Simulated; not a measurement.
## Structure relaxation of B₆As

Theory: DFT PBE, scalar-relativistic, plane waves, PAW. Cutoff 420 eV, Γ-centred k mesh, Gaussian smearing, no spin polarisation in the final step.

The start puts B₆As on the sites of a reported CaB6 cell (Pm-3m, No. 221), with As in place of Ca, at a guessed volume.

```
B As
1.0
     4.03471    0.00000    0.00000
     0.00000    4.03471    0.00000
     0.00000    0.00000    4.03471
B As
6 1
Direct
  0.50000 0.50000 0.20000
  0.50000 0.50000 0.80000
  0.20000 0.50000 0.50000
  0.80000 0.50000 0.50000
  0.50000 0.20000 0.50000
  0.50000 0.80000 0.50000
  0.00000 0.00000 0.00000
```

Cell and atoms relax at zero pressure; the relaxation can't lower the symmetry of the start. After a coarse first stage the cell is made exact in the group found at 0.06 Å.

The zero of energy is the elements' standard structures at the same level; no fitted shifts are applied.

(1) What does it relax into?

(2) What are its volume, energy, density and gap?

Results:

(1) It keeps Pm-3m (No. 221). Conventional cell: a = 4.158 Å. B has 1 B at 1.66 Å and 4 B at 1.77 Å; As is coordinated by 24 B at 3.05 Å.

```xyz
7
Lattice="4.1577 0.0000 0.0000 0.0000 4.1577 0.0000 0.0000 0.0000 4.1577" Properties=species:S:1:pos:R:3 pbc="T T T"
B     2.0788    2.0788    0.8285
B     2.0788    2.0788    3.3291
B     0.8285    2.0788    2.0788
B     3.3291    2.0788    2.0788
B     2.0788    0.8285    2.0788
B     2.0788    3.3291    2.0788
As    0.0000    0.0000    0.0000
```

(2) The volume per atom is 10.27 Å³ and the density is 3.23 g/cm³. The energy over the elements is 0.56 eV/atom. The gap on the 10×10×10 mesh is 0 eV (a metal).

The final run used a 10×10×10 mesh on its 7-atom cell and 0.10 eV smearing. The k mesh leaves about 4 meV/atom of noise in metals. A structure relaxed within its symmetry needn't be a true minimum.

Cost: 3 runs of about 0.22 core-minutes in all, on AMD EPYC 9R45 (Zen 5) (shared hosts).